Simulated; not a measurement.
Theory: DFT PBE, scalar-relativistic, plane waves, PAW. Settings: cutoff 420 eV, Γ-centred meshes spaced at most about 0.3 Å⁻¹, and about 0.25 Å⁻¹ or finer for metals (2π included), Gaussian smearing. No spin polarisation.

Each guess is relaxed in cell and atoms at zero pressure, on a coarse mesh first where it starts far from rest and then on a converged one. The steps can't lower the symmetry of the start, but it can rise. Energies are static (0 K, no zero-point motion).

Two unrelaxed guesses for Ge₂Sb:

A.

```
CELL_PARAMETERS angstrom
3.87750 0.00000 0.00000
-1.93875 3.35801 0.00000
0.00000 0.00000 5.32689
ATOMIC_POSITIONS crystal
Ge 0.33333 0.66667 0.79982
Ge 0.66667 0.33333 0.20018
Sb 0.00000 0.00000 0.50000
```

B.

```
CELL_PARAMETERS angstrom
4.57393 0.00000 0.00000
0.00000 4.57393 0.00000
0.00000 0.00000 3.01310
ATOMIC_POSITIONS crystal
Ge 0.00000 0.50000 0.50000
Ge 0.50000 0.00000 0.50000
Sb 0.00000 0.00000 0.00000
```

Problem. Do they relax into the same structure? If not, which is lower?

Solution. No. A ends lower, by 115 meV/atom. A: P-3m1 at 23.1 Å³/atom → P-3m1 at 23.1 Å³/atom; B: P4/mmm at 21.0 Å³/atom → P4/mmm at 24.6 Å³/atom. Counting all near atoms (for each partner element, those within 1.25 times its shortest distance or 1.15 times the sum of covalent radii, where it is the nearest in units of that sum or under 1.3; the shortest distance is added where it is long for a bond), the end of A has Ge 6, Sb 6 and the end of B has Ge 8, Sb 8 from 3.1 Å. End of A. Conventional cell: a = 4.030 Å, c = 4.917 Å. Ge is surrounded by 3 Ge at 2.73 Å and 3 Sb at 2.91 Å; Sb has 6 Ge at 2.91 Å. End of B. Conventional cell: a = 3.954 Å, c = 4.719 Å. Ge has 4 Ge at 2.80 Å and 4 Sb at 3.08 Å; Sb has 8 Ge at 3.08 Å.

Cells without such a test can be saddle points. Shaken at random and relaxed again, the end of B falls into a cell with space group Cmcm (No. 63), 16 meV/atom lower, so it is a saddle point or a shallow minimum. Even the lowest of the cells shown lies +0.18 eV/atom against the elements. Spin–orbit coupling, which can matter for Sb, is left out. Some structure types and database cells were kept out of the candidates from the start, so a known form may be missing.
